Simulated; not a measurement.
Hf3SiO8 on the sites of the anatase structure, 12 atoms and 130 valence electrons in a cell of about 152 Å³, was run 8 times, each time on 1 × NVIDIA H100 80GB HBM3 with 2 threads of AMD EPYC 7R13 Processor (Zen 3), on a shared host.

```json
{"run": "relaxation, PBE", "k mesh": "6×6×4", "irreducible k": "47", "cutoff (eV)": "420", "plane waves": "3063", "bands": "78", "SCF iterations": "140", "wall time": "110 s", "peak host memory (GiB)": "1.2"}
{"run": "relaxation, r2SCAN", "k mesh": "6×6×4", "irreducible k": "47", "cutoff (eV)": "500", "plane waves": "3865", "bands": "78", "SCF iterations": "48", "wall time": "?", "peak host memory (GiB)": "?"}
{"run": "bands, PBE", "k mesh": "8×8×4", "irreducible k": "78", "cutoff (eV)": "420", "plane waves": "3005", "bands": "72", "SCF iterations": "9", "wall time": "?", "peak host memory (GiB)": "?"}
{"run": "single point, r2SCAN", "k mesh": "8×8×4", "irreducible k": "78", "cutoff (eV)": "500", "plane waves": "3865", "bands": "72", "SCF iterations": "9", "wall time": "?", "peak host memory (GiB)": "?"}
{"run": "single point, HSE06", "k mesh": "4×4×2", "irreducible k": "14", "cutoff (eV)": "420", "plane waves": "3005", "bands": "72", "SCF iterations": "19", "wall time": "80 s", "peak host memory (GiB)": "2.7"}
{"run": "single point, PBE+SOC", "k mesh": "8×8×4", "irreducible k": "78", "cutoff (eV)": "420", "plane waves": "3005", "bands": "144", "SCF iterations": "14", "wall time": "20 s", "peak host memory (GiB)": "1.4"}
{"run": "field response, r2SCAN", "k mesh": "6×6×4", "irreducible k": "76", "cutoff (eV)": "500", "plane waves": "3865", "bands": "78", "SCF iterations": "18", "wall time": "?", "peak host memory (GiB)": "?"}
{"run": "single point, PBE0", "k mesh": "4×4×2", "irreducible k": "14", "cutoff (eV)": "420", "plane waves": "3005", "bands": "72", "SCF iterations": "19", "wall time": "88 s", "peak host memory (GiB)": "2.7"}
```

Q: What time and memory did the runs marked ? need?

A:
```csv
run,wall time,peak host memory (GiB)
"field response, r2SCAN",3.3 min,6.4
"single point, r2SCAN",24 s,1.5
"bands, PBE",13 s,1.5
"relaxation, r2SCAN",46 s,1.3
```

Only the levels marked +SOC include spin-orbit coupling.
